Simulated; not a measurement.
LiLaCdAs$_{2}$ (P3m1) at 4 levels of theory

One geometry, relaxed with PBE; plane waves with PAW potentials, scalar-relativistic unless the row names spin-orbit coupling. No spin polarisation but for the spin–orbit row. Gaps are the least over mesh and band path; pressure is positive in compression, and isn't given for hybrids.

```yaml
crystal:
  lattice:
    - [4.43117, 0.00000, 0.00000]
    - [-2.21558, 3.83750, 0.00000]
    - [0.00000, 0.00000, 7.14768]
  atoms:
    - { symbol: Li, position: [0.66667, 0.33333, 0.36772] }
    - { symbol: La, position: [0.00000, 0.00000, 0.01005] }
    - { symbol: Cd, position: [0.33333, 0.66667, 0.61828] }
    - { symbol: As, position: [0.33333, 0.66667, 0.24243] }
    - { symbol: As, position: [0.66667, 0.33333, 0.76152] }
```

| level | cutoff (eV) | k mesh | gap (eV) | pressure (GPa) |
| --- | --- | --- | --- | --- |
| PBE | 420 | 6×6×4 | 0.92 | 0.0 |

Problem. What comes out on the same cell with PBEsol, HSE06, PBE with spin-orbit coupling?

Solution.
| level | cutoff (eV) | k mesh | gap (eV) | pressure (GPa) |
| --- | --- | --- | --- | --- |
| PBEsol | 420 | 6×6×4 | 0.86 | -2.6 |
| HSE06 | 420 | 6×6×4 | 1.32 | - |
| PBE with spin-orbit coupling | 420 | 6×6×4 | 0.83 | 0.0 |

Spin-orbit coupling matters for the bands of heavy elements and enters only rows that name it.

It was reached by relaxing an invented guess, and it needn't be the stable form of this composition.

Wall times with 5 atoms in the input, where recorded: PBE cell relaxation (2 runs), 39 to 41 s each; PBE single point, 89 s; PBEsol single point, 1.7 min; PBE single point with spin-orbit coupling, 2.8 min; HSE06 single point, 45 min. They ran on one thread of Intel Xeon at 2.7 GHz. This isn't a like-for-like benchmark. The hosts were shared with other jobs. The program was a development build.
